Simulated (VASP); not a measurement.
**AlGaN2: relaxation of cell and atoms with PBE**

The system is AlGaN2.

```
CELL_PARAMETERS angstrom
1.54899 0.89431 5.56139
-1.54899 0.89431 5.56139
0.00000 -1.78862 5.56139
ATOMIC_POSITIONS crystal
Al 0.50000 0.50000 0.50000
Ga 0.00000 0.00000 0.00000
N 0.73215 0.73215 0.73215
N 0.26785 0.26785 0.26785
```

The cell was built by a generator and needn't be a form met in nature.

```
Program                : VASP 6.6.1
Task                   : relaxation of cell and atoms
Functional             : PBE
Potentials or basis    : VASP PAW PBE potentials, release 64 (Al, Ga_d, N)
Cutoff                 : 520 eV
k mesh                 : 6 × 6 × 6
Occupations            : gaussian, width 0.15 eV
Spin                   : no spin polarisation
Further INCAR settings : PREC = Normal; ALGO = Fast; EDIFF = 0.0001; IBRION = 2; EDIFFG = -0.08; NSW = 24; ISIF = 3
```

```yaml
Relaxed_volume: 9.08 Å³/atom
Relaxed_cell: a = 5.108 Å, b = 5.108 Å, c = 5.108 Å, α = 33.57°, β = 33.57°, γ = 33.57°
Space_group_after_relaxing_to_0.05_Å: R-3m (No. 166)
Energy_gained_by_relaxing: 738.3 meV/atom
Ionic_steps: 11
Pressure_after_relaxing: 0.2 GPa
Largest_force_after_relaxing: 0.011 eV/Å
Band_gap_on_the_k_mesh: 2.19 eV, indirect (least direct gap 2.62 eV)
```

Forces in eV/Å, atoms in the order of the input:
```
Al   0.000  0.000  0.000
Ga   0.000  0.000  0.000
N    0.000  0.000 -0.011
N    0.000  0.000  0.011
```

Stress tensor (GPa, compression positive):
```
0.10 0.00 0.00
0.00 0.10 0.00
0.00 0.00 0.49
```

The path:
| step | energy change (eV) | largest force (eV/Å) | pressure (GPa) | volume (Å³) |
| --- | --- | --- | --- | --- |
| 1 | 0.0000 | 3.5585 | -19.55 | 46.22 |
| 2 | -2.3222 | 3.5697 | -1.94 | 37.23 |
| 3 | -2.3967 | 2.7298 | 15.88 | 34.49 |
| 4 | -2.4252 | 2.9540 | 11.52 | 35.07 |
| 5 | -2.5306 | 2.8773 | 11.72 | 35.14 |
| 6 | -2.8222 | 0.2687 | 8.59 | 35.11 |
| 7 | -2.9275 | 0.0477 | -6.19 | 37.39 |
| 8 | -2.9479 | 0.0353 | -2.81 | 36.72 |
| 9 | -2.9478 | 0.0365 | -1.77 | 36.69 |
| 10 | -2.9527 | 0.0046 | 1.54 | 36.20 |
| 11 | -2.9530 | 0.0112 | 0.23 | 36.30 |

Final structure:
```
CELL_PARAMETERS angstrom
1.47516 0.85168 4.81586
-1.47516 0.85168 4.81586
0.00000 -1.70337 4.81586
ATOMIC_POSITIONS crystal
Al 0.50000 0.50000 0.50000
Ga 0.00000 0.00000 0.00000
N 0.75396 0.75396 0.75396
N 0.24604 0.24604 0.24604
```

Levels at points of the mesh, in eV from the valence-band top:
```tsv
k point	band 10	band 11	band 12	band 13	band 14	band 15	band 16	band 17
(0.00, 0.00, 0.00)	-0.54	-0.15	-0.14	-0.14	3.51	5.36	9.89	10.22
(0.50, 0.00, 0.00)	-3.70	-3.10	-1.90	-1.62	4.49	5.78	8.48	9.16
(0.50, 0.50, 0.00)	-2.75	-2.73	-0.48	-0.43	2.19	5.25	6.66	9.76
(0.50, 0.50, 0.50)	-0.73	-0.73	0.00	0.00	5.60	5.80	9.65	11.32
```

Run time: 120 s on 1 thread of Intel(R) Xeon(R) 6975P-C (Granite Rapids), with other jobs on the host, peak memory 0.23 GiB.

Caveat: the volume moved by over 15 % at a fixed basis, so the end points are rough; the relaxation stopped at a loose force limit of 0.08 eV/Å, so its end isn't a converged minimum. A k mesh can miss the band edges.
